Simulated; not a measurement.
# Li on Co(0001): change of the work function, part 3 of 4

Aim: the work function of Co(0001) at several coverages of Li (fcc site), and the dipole that each adsorbate carries.

Plane-wave DFT, PBE, built-in PAW.

So far, work function, upper face (eV): step 2 (the clean slab) 4.93; step 3 (37 atoms, coverage 0.111 ML, cell 3x3) 3.11.

### 4. Adsorbate added, k-mesh 6×6×1, coverage 0.25 ML

System of this step: Li/Co(0001). The cell holds 17 atoms: 16 Co and 1 Li. Its edges and angles: a = 5.020 Å, b = 5.020 Å, c = 26.205 Å, α = 90.0°, β = 90.0°, γ = 60.0°. Vacuum lies along c.

Another coverage, to see how the dipoles act on each other as their distance changes.

input.yaml

```yaml
crystal:
  lattice:
    - [5.02, 0.0, 0.0]
    - [2.51, 4.347447527, 0.0]
    - [0.0, 0.0, 26.2046213143]
  atoms:
    - { symbol: Co, position: [0.3333333333, 0.3333333333, 0.3434508704], spin: 1.82 }
    - { symbol: Co, position: [0.0, 0.0, 0.4211322067], spin: 1.76 }
    - { symbol: Co, position: [0.3333333333, 0.3333333333, 0.4991874126], spin: 1.74 }
    - { symbol: Co, position: [0.0, 0.0, 0.5734271412], spin: 1.79 }
    - { symbol: Co, position: [0.3333333333, 0.8333333333, 0.3434508704], spin: 1.82 }
    - { symbol: Co, position: [0.0, 0.5, 0.4211322067], spin: 1.76 }
    - { symbol: Co, position: [0.3333333333, 0.8333333333, 0.4991874126], spin: 1.74 }
    - { symbol: Co, position: [0.0, 0.5, 0.5734271412], spin: 1.79 }
    - { symbol: Co, position: [0.8333333333, 0.3333333333, 0.3434508704], spin: 1.82 }
    - { symbol: Co, position: [0.5, 0.0, 0.4211322067], spin: 1.76 }
    - { symbol: Co, position: [0.8333333333, 0.3333333333, 0.4991874126], spin: 1.74 }
    - { symbol: Co, position: [0.5, 0.0, 0.5734271412], spin: 1.79 }
    - { symbol: Co, position: [0.8333333333, 0.8333333333, 0.3434508704], spin: 1.82 }
    - { symbol: Co, position: [0.5, 0.5, 0.4211322067], spin: 1.76 }
    - { symbol: Co, position: [0.8333333333, 0.8333333333, 0.4991874126], spin: 1.74 }
    - { symbol: Co, position: [0.5, 0.5, 0.5734271412], spin: 1.79 }
    - { symbol: Li, position: [0.1666666667, 0.1666666667, 0.6565491296] }
magnetization:
  spin_polarized: true
kpoints:
  mp_grid: { grid: [6, 6, 1] }
hamiltonian:
  xc: pbe
scf:
  occupations: { method: fermi_dirac, width: 0.1 }
  convergence: { dr2_threshold: 1.0e-08 }
efield:
  axis: 3
  dipole_correction: true
  ramp_position: 0.97
  ramp_width: 0.06
relax:
  f_tol: 0.02
  max_steps: 60
  constraints: [{ sites: [0, 1, 4, 5, 8, 9, 12, 13] }]
output:
  dos: { projected: true, e_range: [-8, 4] }
  write_potential: true
  write_density: true
  volumetric_format: npy
  elf: true
```

Run with:

```console
dft run input.yaml --threads 4 --pin off --max-ram 16384MiB --backend cpu --events-out ev --progress --plain --runs-dir out
```

Numbers of over 12 decimals in the logs are rounded to 6 here.

The program printed:

```text
[...]
Crystal: 17 atoms, lattice volume = 571.895 Å³
Basis set: ecut = 420 eV, 11265 PW (Γ), exchange–correlation on 72×72×360 points (8 copies of the dense FFT grid, shifted against one another)
Bands: 183, of which v1, the nominal top of the filled ones, is band 138 counted from 1 (137 counted from 0)
Symmetry: 6 space group operations
k-points: 7 of 36 (time reversal used)
[...]
Starting moments: Σ|m| = 28.44 μB on 16 of 17 sites
[...]
SCF iter   1: F=—  HF=-82211.479877 eV  |F-HF|=—  |Δ(HF+E_count)|=         —  Δρ=4.53e-2 (↑9.96e-3 ↓4.53e-2)  dr2=2.56e1  dr2_m=2.27e0  M=27.850 μB ∫|m|=28.834 μB  β_m=1.00  ethr=3.10e-3  p=-0.000 e·Å  D=-8.01e-7 V/Å  ΔV_dip=0.00 eV  dr2_dipole=1.31e-2  V_vac-E_F(+/−)=7.44/7.44 eV  ⟨swp⟩=8.9  Hψ=12570  notcnv=0  defer=180
[...]
SCF iter  17: F=-82218.076853 eV  HF=-82218.076853 eV  |F-HF|=1.59e-9  |Δ(HF+E_count)|=   3.27e-9  Δρ=4.06e-7 (↑1.77e-7 ↓4.06e-7)  dr2=1.27e-9  dr2_m=1.12e-10  M=27.042 μB ∫|m|=29.815 μB  ethr=3.64e-12  p=0.365 e·Å  D=1.15e-1 V/Å  ΔV_dip=-3.03 eV  dr2_dipole=1.26e-11  V_vac-E_F(+/−)=1.94/4.97 eV  ⟨swp⟩=14.8  Hψ=18499  notcnv=0
SCF 1 converged in 17 iterations: F = -82218.076853 eV  dr2 = 1.27e-9
[...]
relax step   1: F+E_penalty+E_count = -82218.07685326 eV  Δ(F+E_penalty+E_count) = +0.000e0 eV  max|allowed force component| = 3.687e-1 eV/Å  Δτ_max = 0.0000 Å  (17 SCF iters, accepted)
[...]
SCF iter  13: F=-82218.098585 eV  HF=-82218.098585 eV  |F-HF|=3.25e-9  |Δ(HF+E_count)|=   3.19e-9  Δρ=5.16e-7 (↑2.57e-7 ↓5.16e-7)  dr2=3.27e-9  dr2_m=3.49e-10  M=27.021 μB ∫|m|=29.798 μB  ethr=1.00e-12  p=0.351 e·Å  D=1.11e-1 V/Å  ΔV_dip=-2.91 eV  dr2_dipole=2.78e-10  V_vac-E_F(+/−)=2.06/4.97 eV  ⟨swp⟩=11.2  Hψ=16363  notcnv=0
SCF 2 converged in 13 iterations: F = -82218.098585 eV  dr2 = 3.27e-9
relax step   2: F+E_penalty+E_count = -82218.09858507 eV  Δ(F+E_penalty+E_count) = -2.173e-2 eV  max|allowed force component| = 2.543e-1 eV/Å  Δτ_max = 0.1091 Å  (13 SCF iters, accepted)
SCF iter   1: F=—  HF=-82218.107328 eV  |F-HF|=—  |Δ(HF+E_count)|=         —  Δρ=1.29e-3 (↑9.95e-4 ↓1.29e-3)  dr2=6.15e-3  dr2_m=5.87e-3  M=27.029 μB ∫|m|=29.807 μB  β_m=1.00  ethr=1.53e-5  p=0.351 e·Å  D=1.11e-1 V/Å  ΔV_dip=-2.91 eV  dr2_dipole=1.78e-4  V_vac-E_F(+/−)=2.06/4.97 eV  ⟨swp⟩=3.0  Hψ=5584  notcnv=0  defer=246
[...]
SCF iter  11: F=-82218.107411 eV  HF=-82218.107411 eV  |F-HF|=3.00e-9  |Δ(HF+E_count)|=  8.44e-10  Δρ=1.26e-6 (↑3.55e-7 ↓1.26e-6)  dr2=8.42e-9  dr2_m=2.79e-9  M=27.034 μB ∫|m|=29.813 μB  ethr=2.80e-12  p=0.350 e·Å  D=1.11e-1 V/Å  ΔV_dip=-2.90 eV  dr2_dipole=2.90e-10  V_vac-E_F(+/−)=2.07/4.97 eV  ⟨swp⟩=11.2  Hψ=16733  notcnv=0
SCF 3 converged in 11 iterations: F = -82218.107411 eV  dr2 = 8.42e-9
relax step   3: F+E_penalty+E_count = -82218.10741069 eV  Δ(F+E_penalty+E_count) = -8.826e-3 eV  max|allowed force component| = 7.869e-2 eV/Å  Δτ_max = 0.0322 Å  (11 SCF iters, accepted)
SCF iter   1: F=—  HF=-82218.108592 eV  |F-HF|=—  |Δ(HF+E_count)|=         —  Δρ=6.74e-4 (↑4.89e-4 ↓6.74e-4)  dr2=1.36e-3  dr2_m=1.55e-3  M=27.031 μB ∫|m|=29.811 μB  β_m=1.00  ethr=6.20e-6  p=0.350 e·Å  D=1.11e-1 V/Å  ΔV_dip=-2.90 eV  dr2_dipole=1.00e-4  V_vac-E_F(+/−)=2.07/4.97 eV  ⟨swp⟩=2.9  Hψ=4799  notcnv=0  defer=233
[...]
SCF iter  11: F=-82218.108497 eV  HF=-82218.108497 eV  |F-HF|=7.58e-9  |Δ(HF+E_count)|=   2.10e-9  Δρ=1.24e-6 (↑1.86e-7 ↓1.24e-6)  dr2=8.30e-9  dr2_m=2.24e-9  M=27.029 μB ∫|m|=29.810 μB  ethr=1.00e-12  p=0.349 e·Å  D=1.11e-1 V/Å  ΔV_dip=-2.90 eV  dr2_dipole=1.13e-10  V_vac-E_F(+/−)=2.07/4.97 eV  ⟨swp⟩=10.4  Hψ=15682  notcnv=0
SCF 4 converged in 11 iterations: F = -82218.108497 eV  dr2 = 8.30e-9
[...]
relax step   4: F+E_penalty+E_count = -82218.10849659 eV  Δ(F+E_penalty+E_count) = -1.086e-3 eV  max|allowed force component| = 6.697e-3 eV/Å  Δτ_max = 0.0137 Å  (11 SCF iters, accepted)
[...]
SCF converged after 11 iterations
Magnetization: 27.0293 μB (151.0147 up, 123.9853 down)
Absolute magnetization: 29.8175 μB (∫|ρ↑−ρ↓|, with the PAW one-centre terms)
[...]
Per-site moments (μB) at R_I (Å): [(1.823276, 1.030734), (1.756012, 1.027536), (1.731758, 0.998372), (1.720203, 0.998372), (1.823276, 1.030734), (1.756012, 1.027536), (1.731758, 0.998372), (1.720203, 0.998372), (1.823276, 1.030734), (1.756012, 1.027536), (1.731758, 0.998372), (1.720203, 0.998372), (1.824065, 1.030734), (1.755574, 1.030734), (1.722891, 0.998641), (1.819528, 1.020133), (-0.023243, 1.049556)]
Free energy (F): -82218.108497 eV
[...]
Internal energy: -82217.539142 eV  (E = F + TS)
E sigma→0 (E₀):  -82217.823819 eV
Entropy (-TS):   -0.569355 eV (-33.491 meV/atom)
Fermi energy:    3.459468 eV
Dipole field:    D = 0.110547 V/Å  (p = 0.349383 e·Å, saw-weighted, corrected)
Work function:   Φ+ = 2.0722 eV   Φ− = 4.9691 eV
[...]
--- Forces (eV/Å), atoms counted from 1 ---
  atom   1  Co     0.00097778     0.00056452     0.50307714
  atom   2  Co     0.03158368     0.01823484    -0.50417717
  atom   3  Co     0.00196511     0.00113456    -0.00343982
  atom   4  Co     0.00226338     0.00130677     0.00614913
  atom   5  Co    -0.00000000    -0.00112904     0.50307714
  atom   6  Co     0.00000000    -0.03646969    -0.50417717
  atom   7  Co    -0.00000000    -0.00226912    -0.00343982
  atom   8  Co     0.00000000    -0.00261353     0.00614913
  atom   9  Co    -0.00097778     0.00056452     0.50307714
  atom  10  Co    -0.03158368     0.01823484    -0.50417717
  atom  11  Co    -0.00196511     0.00113456    -0.00343982
  atom  12  Co    -0.00226338     0.00130677     0.00614913
  atom  13  Co    -0.00000000    -0.00000000     0.50485978
  atom  14  Co     0.00000000     0.00000000    -0.51529604
  atom  15  Co    -0.00000000    -0.00000000    -0.00267414
  atom  16  Co     0.00000000     0.00000000     0.00669664
  atom  17  Li    -0.00000000    -0.00000000     0.00159725
  max |Σ_I F_I| component: 1.13e-5 eV/Å
--- Band table (eV; the first three rows and the last of 14) ---
  k-point 0 ↑: bands = [... 134 lower, 2.5435, 2.5443, 2.5443, 2.6886, 2.6886, 2.6947, 2.7552, 2.7552, ... 41 higher]
  k-point 1 ↑: bands = [... 134 lower, 2.4787, 2.4823, 2.4955, 2.5378, 2.5444, 2.5520, 2.5699, 2.6627, ... 41 higher]
  k-point 2 ↑: bands = [... 134 lower, 2.2272, 2.2286, 2.2450, 2.3157, 2.3734, 2.3889, 2.3916, 2.4036, ... 41 higher]
  k-point 6 ↓: bands = [... 134 lower, 4.1477, 4.2149, 4.2237, 4.2401, 4.2458, 4.2495, 4.3036, 4.3058, ... 41 higher]
--- Relaxed structure (4 steps of the walk, 4 accepted, 0 SCFs on fresh bases) ---
  F+E_penalty+E_count = -82218.10849659 eV   max|allowed force component| = 6.697e-3 eV/Å
  atoms:
    - { symbol: Co, position: [0.333333, 0.333333, 0.3434508704] }
    - { symbol: Co, position: [2.6667121670171407e-17, 2.6667121670171404e-17, 0.421132] }
    - { symbol: Co, position: [0.333942, 0.333942, 0.499350] }
    - { symbol: Co, position: [-0.0021378, -0.0021378, 0.572982] }
    - { symbol: Co, position: [0.333333, 0.833333, 0.3434508704] }
    - { symbol: Co, position: [0.0, 0.500000, 0.421132] }
    - { symbol: Co, position: [0.333942, 0.832117, 0.499350] }
    - { symbol: Co, position: [-0.0021378, 0.504276, 0.572982] }
    - { symbol: Co, position: [0.833333, 0.333333, 0.3434508704] }
    - { symbol: Co, position: [0.5, 2.6667121670171404e-17, 0.421132] }
    - { symbol: Co, position: [0.832117, 0.333942, 0.499350] }
    - { symbol: Co, position: [0.504276, -0.0021378, 0.572982] }
    - { symbol: Co, position: [0.833333, 0.833333, 0.3434508704] }
    - { symbol: Co, position: [0.5, 0.500000, 0.421132] }
    - { symbol: Co, position: [0.833333, 0.833333, 0.498450] }
    - { symbol: Co, position: [0.5, 0.500000, 0.575970] }
    - { symbol: Li, position: [0.166667, 0.166667, 0.652295] }
```

Wall time 5.2 min (4 threads of Arm Neoverse V1, shared host); peak memory 3.1 GiB.

Relaxation path:

```tsv
step	energy less that of the first step (eV)	largest force component (eV/Å)
1	0.0000	0.3687
2	-0.0217	0.2543
3	-0.0306	0.0787
4	-0.0316	0.0067
```

The run keeps the 6 symmetry operations that it works with, so distortions that break them were not tested.

The atoms that moved most (Å):

```tsv
atom	dx	dy	dz	length
Li17	0.000	0.000	-0.111	0.111
Co16	0.000	0.000	0.067	0.067
Co12	0.016	-0.009	-0.012	0.022
Co8	0.000	0.019	-0.012	0.022
Co4	-0.016	-0.009	-0.012	0.022
Co15	0.000	0.000	-0.019	0.019
Co3	0.005	0.003	0.004	0.007
Co11	-0.005	0.003	0.004	0.007
```

The relaxed structure:

```xyz
17
Lattice="5.0200 0.0000 0.0000 2.5100 4.3474 0.0000 0.0000 0.0000 26.2046" Properties=species:S:1:pos:R:3
Co    2.5100    1.4491    9.0000
Co    0.0000    0.0000   11.0356
Co    2.5146    1.4518   13.0853
Co   -0.0161   -0.0093   15.0148
Co    3.7650    3.6229    9.0000
Co    1.2550    2.1737   11.0356
Co    3.7650    3.6176   13.0853
Co    1.2550    2.1923   15.0148
Co    5.0200    1.4491    9.0000
Co    2.5100    0.0000   11.0356
Co    5.0154    1.4518   13.0853
Co    2.5261   -0.0093   15.0148
Co    6.2750    3.6229    9.0000
Co    3.7650    2.1737   11.0356
Co    6.2750    3.6229   13.0617
Co    3.7650    2.1737   15.0931
Li    1.2550    0.7246   17.0931
```

This step gave:

```
energy at zero smearing        : -82217.8238 eV
total moment                   : 27.03 μB
work function, upper face      : 2.072 eV
work function, lower face      : 4.969 eV
dipole along the normal        : 0.3494 e·Å
step between the vacuum levels : -2.897 eV
```

The density of states has structure finer than the step of the table below, so its rows give means over 0.5 eV, whole bins alone (the curve runs from -8 to 1.98 eV). Peaks (eV: height): total -3.34: 51.1, -2.23: 60.7, -2.17: 59.5, -1.59: 51.5, -1.11: 71.5, -0.81: 75.6, -0.75: 55.6; up -3.34: 41.6, -2.44: 36.3, -2.17: 33.6, -2.08: 33.9, -1.59: 33.1, -1.11: 49.8, -0.81: 45.9; down -2.23: 36.5, -0.93: 37.2, -0.84: 46.0, -0.36: 35.0, 0.15: 23.6, 0.96: 35.7, 1.17: 38.6.

Table of density of states by energy, zero at the Fermi level; means over each step; values in states/eV a cell:

```tsv
energy (eV)	total	up	down
-7.5	0.916	0.466	0.450
-7.0	2.08	1.09	0.994
-6.5	1.95	1.01	0.935
-6.0	2.71	1.40	1.31
-5.5	2.71	1.62	1.09
-5.0	8.61	6.71	1.90
-4.5	15.3	12.7	2.60
-4.0	16.0	11.2	4.77
-3.5	24.2	17.1	7.11
-3.0	25.6	16.7	8.87
-2.5	37.5	26.5	11.0
-2.0	31.3	18.8	12.5
-1.5	37.1	21.7	15.5
-1.0	51.6	27.1	24.4
-0.5	25.6	6.91	18.7
0.0	14.4	3.25	11.2
0.5	18.7	1.88	16.9
1.0	29.4	2.95	26.5
1.5	10.1	3.44	6.65
```

Projected DOS per atom over height of the atomic layer and energy from the Fermi level. Layers: Co4 Co4 Co4 Co4 Li from below.

Ten even steps from '0' (0.00 states/eV) to '9' (3.22 states/eV), each cell a mean:
```
00001
23321
45541
42240
32230
54440
99990
86670
54450
87780
65560
34430
34330
23420
13320
11110
00000
00000
00000
00000
00000
00000
```
Columns: height of the atomic layer (Å) from 9 to 17.1; rows upwards: energy from the Fermi level (eV) from -7.96 to 1.95.

Projected DOS per atom, spin up over height of the atomic layer and energy from the Fermi level. Layers: Co4 Co4 Co4 Co4 Li from below.

Values in states/eV, 22 rows by 5 columns, each cell a mean:
```
0.11 0.09 0.08 0.11 0.26
0.17 0.11 0.11 0.16 0.31
0.09 0.15 0.16 0.10 0.19
0.11 0.10 0.10 0.11 0.17
0.20 0.18 0.18 0.22 0.10
0.31 0.38 0.47 0.42 0.09
1.39 1.81 1.83 1.46 0.03
1.60 1.20 1.11 1.37 0.07
1.39 0.96 0.87 1.18 0.11
2.00 1.39 1.42 1.96 0.07
1.64 1.33 1.25 1.70 0.06
0.74 0.82 0.80 0.75 0.03
0.90 0.91 0.84 0.89 0.00
0.66 0.97 0.96 0.65 0.00
0.39 0.78 0.88 0.51 0.01
0.23 0.43 0.49 0.27 0.01
0.09 0.10 0.11 0.11 0.01
0.06 0.11 0.11 0.07 0.00
0.05 0.07 0.07 0.06 0.00
0.05 0.09 0.09 0.06 0.00
0.02 0.05 0.05 0.02 0.00
0.01 0.04 0.05 0.02 0.00
```
Columns: height of the atomic layer (Å) from 9 to 17.1; rows upwards: energy from the Fermi level (eV) from -7.96 to 1.95.

Projected DOS per atom, spin down over height of the atomic layer and energy from the Fermi level. Layers: Co4 Co4 Co4 Co4 Li from below.

Ten even steps from '_' (0.00 states/eV) to '@' (1.78 states/eV), each cell a mean:
```
..____....
==++++==..
%%%%%%##..
##====**__
==----==__
##******__
@@**##@@__
**++==**__
::::::--..
==++====__
::----::__
::--==::__
..::::..__
........__
__....____
__________
__________
__________
__________
__________
__________
__________
```
Columns: height of the atomic layer (Å) from 9 to 17.1; rows upwards: energy from the Fermi level (eV) from -7.96 to 1.95.

Site moment by atom:

```tsv
atom	site moment (μB)
Co1	1.82
Co2	1.76
Co3	1.73
Co4	1.72
Co5	1.82
Co6	1.76
Co7	1.73
Co8	1.72
Co9	1.82
Co10	1.76
Co11	1.73
Co12	1.72
Co13	1.82
Co14	1.76
Co15	1.72
Co16	1.82
Li17	-0.02
```

Spin density in the ca plane at fractional y = 0.000, with atoms of Co within 0.2 Å of it.

Ten even steps from '0' (0.0 e/Å³) to '9' (5.4 e/Å³), each cell a mean:
```
00000001530000000015200000000000000000000000
00000000000000000000000000000000000000000000
00000000000000000000000000000000000000000000
00000000000000000000000000000000000000000000
00000000000000000000000000000000000000000000
00000001530000000015200000000000000000000000
00000002950000000029400000000000000000000000
00000000110000000001000000000000000000000000
00000000000000000000000000000000000000000000
00000000000000000000000000000000000000000000
00000000000000000000000000000000000000000000
00000000110000000001000000000000000000000000
00000002950000000029400000000000000000000000
```
Columns run along c (16.0 Å, from fractional 0.31 to 0.92 of the cell), rows up along a (5.0 Å). Atoms in or near the plane, at fractional coordinates: Co at (0.42, 0.00), Co at (0.57, 0.00), Co at (0.42, 0.50), Co at (0.57, 0.50).

Electrostatic potential energy in the ca plane at fractional y = 0.000, with atoms of Co within 0.2 Å of it. With pseudopotentials it is smooth inside the atoms' cores, unlike the true potential.

Ten even steps from '0' (-54 eV) to '9' (7 eV), each cell a mean:
```
99999961004899999610048999999999999999999999
99878986347998789853479999999999999999999999
98557999889986578998899999999999999999999999
98557999889986578998899999999999999999999999
99878986347998789853479999999999999999999999
99999961004899999610048999999999999999999999
99999960003899999500048999999999999999999999
99889973125899899731269999999999999999999999
98668998678987679987799998899999999999999999
97557999999985568999999988899999999999999999
98668998678987679987799998899999999999999999
99889973125899899731269999999999999999999999
99999960003899999500048999999999999999999999
```
Columns run along c (16.0 Å, from fractional 0.31 to 0.92 of the cell; values clipped at the 3rd and 97th percentile), rows up along a (5.0 Å). Atoms in or near the plane, at fractional coordinates: Co at (0.42, 0.00), Co at (0.57, 0.00), Co at (0.42, 0.50), Co at (0.57, 0.50).

ELF in the ca plane at fractional y = 0.000, with atoms of Co within 0.2 Å of it. It is the smooth field of the valence electrons, not physical close to the nuclei.

Ten even steps from '0' (0.00) to '9' (0.97), each cell a mean:
```
33323215873232232269721222221100000000000000
22111212321221112223211222211100000000000000
11221222222212212222222222211000000000000000
11221222222212212222222222211000000000000000
22111212321221112223211222211100000000000000
33323215873232232269721222221100000000000000
44333226983233332279831232211100000000000000
32222213652222222236422210000000000000000000
21111221112211112211123200000000000000000000
11221132223212211222344200000000000000000000
21111221112211112211123200000000000000000000
32222213652222222236422210000000000000000000
44333226983233332279831232211100000000000000
```
Columns run along c (16.0 Å, from fractional 0.31 to 0.92 of the cell), rows up along a (5.0 Å). Atoms in or near the plane, at fractional coordinates: Co at (0.42, 0.00), Co at (0.57, 0.00), Co at (0.42, 0.50), Co at (0.57, 0.50).

The relaxation took 4 steps and lowered the energy by 0.032 eV; the largest force on the free atoms ends at 0.0067 eV/Å.

By hand: a sheet of dipoles makes a step −p/(ε₀A) in the electron's potential. With e/ε₀ = 180.95 V·Å, p = 0.3494 e·Å and A = 21.82 Å², that is −180.95 × (0.3494) / 21.82 = -2.897 eV, and the two vacuum levels of the run differ by -2.897 eV.

The covered face has 2.07 eV, -2.85 eV against the clean one; the bare back face has moved by -0.02 eV, a measure of how thin the slab is.

[end of part 3 of 4]

[Logs are printed without paths, hosts, clocks, repeated set-up lines and the standing remarks that a program may print on its own settings, such as how far it seeks lower states.]

[Hosts, paths, dates, database ids (printed as entryN), source tags and the programs' standing remarks are cut or masked in the printed files.]

[Maps of the electrostatic potential energy from the program leave out the sawtooth potential of an applied field or a dipole correction, so their vacuum need not be flat; planar profiles and work functions include it.]

[The density of states shown here was stored with 400 of the rows of the run's finer table, so its peaks can read low, often by over a quarter, or be missed, and its means over a window can be off by a tenth or more.]
